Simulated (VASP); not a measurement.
The system is CsH.

```
Cs H
1.0
     0.00000    3.49517    3.50811
     3.49517    0.00000    3.50811
     3.49517    3.49517    0.00000
Cs H
1 1
Cartesian
  0.0000 0.0000 0.0000
  1.7476 1.7476 1.7541
```

The cell was built by a generator and needn't be a form met in nature.

The cell isn't the ideal one: uniaxial_z strain +0.4%.

Base run:

* Program: VASP 6.6.1
* Functional: PBE
* Potentials or basis: VASP PAW PBE potentials, release 64 (Cs_sv, H)
* Cutoff: 520 eV
* k mesh: 6 × 6 × 6
* Occupations: fermi-dirac, width 0.02 eV
* Spin: no spin polarisation

Its results: band gap on the k mesh 2.88 eV, indirect (least direct gap 2.90 eV); pressure 0.0 GPa.

Q: The run is repeated on the same cell with these changes: functional from PBE to r2SCAN; occupations from fermi-dirac, width 0.02 eV to gaussian, width 0.01 eV. What comes out?

A: Band gap on the k mesh 3.15 eV, indirect (least direct gap 3.17 eV); pressure 0.0 GPa.

Caveats: spin-orbit coupling is left out, which moves the levels of the heavy elements; the PAW data sets were made with another functional, which shifts forces and pressure a little (some runs).

A k mesh can miss the band edges.

Wall times with 2 atoms in the input: PBE single point, 21 s; r2SCAN single point, 87 s. They ran on one MPI rank of AMD EPYC 9R45 (Zen 5). Launch command: `mpirun -np 1 vasp_std > vasp.out`. This isn't a like-for-like benchmark. The hosts were shared with other jobs, which can slow a run.
